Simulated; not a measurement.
Input

```yaml
crystal:
  lattice:
    - [0.0, 2.0516201893, 2.0516201893]
    - [2.0516201893, 0.0, 2.0516201893]
    - [2.0516201893, 2.0516201893, 0.0]
  atoms:
    - { symbol: Ag, position: [0.0, 0.0, 0.0] }
hamiltonian:
  xc: lda
  pseudopotentials:
    kind: paw
    paw:
      Ag: "pseudopotentials/Ag.paw"
basis:
  ecutwfc: 420
  fft_grid_basis: typed
kpoints:
  mp_grid: { grid: [22, 22, 22], shift: [0, 0, 0] }
magnetization:
  spin_polarized: false
scf:
  occupations: { method: fermi_dirac, width: 0.1 }
output:
  stress: true
```

and its output:

```
Warning: the record states the generating functional pbe (its physics header spells it `PBE`), which answers neither for hamiltonian.xc's functional nor for the lda family's — results may be inconsistent (PPs are generated against a specific XC)
Engine: dft, x86_64-unknown-linux-gnu
Pseudopotentials: kind: paw
Pseudopotential: Ag, paw, valence charge 19, recommended cutoff 420 eV (normal) 
Functional definition: SPW92
  exchange = slater_x
  correlation = pw_c
Crystal: 1 atoms, lattice volume = 17.271 Å³
Basis set: ecut = 420 eV, 331 PW (Γ)
Bands: 14, of which v1, the nominal top of the filled ones, is band 10 counted from 1 (9 counted from 0)
Symmetry: 48 space group operations
Space group: Fm-3m (ITA 225), of the structure as read, at distance tolerance 2.6e-5 Å
k-points: 328 of 10648
Non-local potential: Ag, projectors of the file, l = 0: 3, l = 1: 2, l = 2: 2, l = 3: 1
PAW form: soft (Blöchl's): semilocal exchange-correlation on the pseudo side does not see the compensation charge
PAW frozen core: Ag, regenerated for the run's functional, and the local potential with it (the file was generated under x = pbe(κ = 0.804, μ = 0.2195149727645171), c = pbe(β = 0.06672455060314922))
PAW one-centre angular grid: Ag, 590 points (default); XC on 64 Gauss nodes
Initial density: superposition of atomic densities (neutral atoms: chi_scale 0, normalization atom), corrected by the library's trained network
Initial wavefunctions: pseudopotential atomic-orbital guess
Functional: x = slater, c = lda
SCF iter   1: F=—  HF=-7458.130829 eV  |F-HF|=—  |Δ(HF+E_count)|=         —  Δρ=1.39e-2  dr2=2.88e-2  ethr=1.77e-3  ⟨swp⟩=4.7  Hψ=22772  notcnv=0
SCF iter   2: F=—  HF=-7458.122754 eV  |F-HF|=—  |Δ(HF+E_count)|=   8.08e-3  Δρ=4.35e-3  dr2=2.10e-3  ethr=1.51e-4  ⟨swp⟩=1.9  Hψ=7984  notcnv=0
SCF iter   3: F=—  HF=-7458.122071 eV  |F-HF|=—  |Δ(HF+E_count)|=   6.82e-4  Δρ=1.37e-3  dr2=7.62e-5  ethr=1.10e-5  ⟨swp⟩=2.4  Hψ=6225  notcnv=0
SCF iter   4: F=—  HF=-7458.122061 eV  |F-HF|=—  |Δ(HF+E_count)|=   9.89e-6  Δρ=1.70e-4  dr2=1.42e-6  ethr=4.01e-7  ⟨swp⟩=2.7  Hψ=7639  notcnv=0
iter 5 did not close the SCF: its close was put off for the readings that it lacked (scf_convergence_deferred on its scf_iter line)
SCF iter   5: F=-7458.122062 eV  HF=-7458.122062 eV  |F-HF|=1.47e-9  |Δ(HF+E_count)|=   4.43e-7  Δρ=8.96e-6  dr2=4.91e-9  ethr=7.47e-9  ⟨swp⟩=2.1  Hψ=7525  notcnv=0
SCF iter   6: F=-7458.122062 eV  HF=-7458.122062 eV  |F-HF|=1.36e-10  |Δ(HF+E_count)|=  7.64e-11  Δρ=1.06e-6  dr2=1.62e-10  ethr=2.58e-11  ⟨swp⟩=1.2  Hψ=13678  notcnv=0
SCF 1 converged in 6 iterations: F = -7458.122062 eV  dr2 = 1.62e-10
SCF converged after 6 iterations
Free energy (F): -7458.122062 eV
Harris-Foulkes:  -7458.122062 eV  (|F-HF|=1.36e-10)
Internal energy: -7458.114521 eV  (E = F + TS)
E sigma→0 (E₀):  -7458.118291 eV
Entropy (-TS):   -0.007541 eV (-7.541 meV/atom)
Fermi energy:    16.663218 eV
--- Per-component energies (eV) ---
  E_band       = -245.076026
  E_kinetic    = 527.109908
  E_local      = -2217.723602  (includes V_loc(G=0)·N_el)
  E_nonlocal   = 86.470586
  E_hartree    = 1003.301841
  E_xc         = -183.565149
  E_vxc        = -234.451717  (∫ρ·V_xc dr)
  E_paw        = -3770.221147  (= ΣΔE_a)
  E_vpaw       = -413.085970  (= ΣTr[D̂ρ^β])
  E_aug_tail   = 0.000275  (compensation charges beyond the density's cutoff)
  E_ewald      = -2904.212040
  E_core_change = 0.724807  (= ΣΔE_core)
  E_smearing   = -0.007541  (= −TS)
  E_closure    = 0.000000  (closes the sum)
  Σ components = -7458.122062   (vs F -7458.122062, Δ=0.00e0)
--- Stress (GPa, compression-positive) ---
       -8.481441       0.000000       0.000000
       -0.000000      -8.481441       0.000000
       -0.000000      -0.000000      -8.481441
  P = ⅓ Tr σ = -8.4814 GPa (-84.814 kbar)
```

The run behind this needed 5.7 s (wall time) on 2 threads (processor not recorded). The program was a development build.
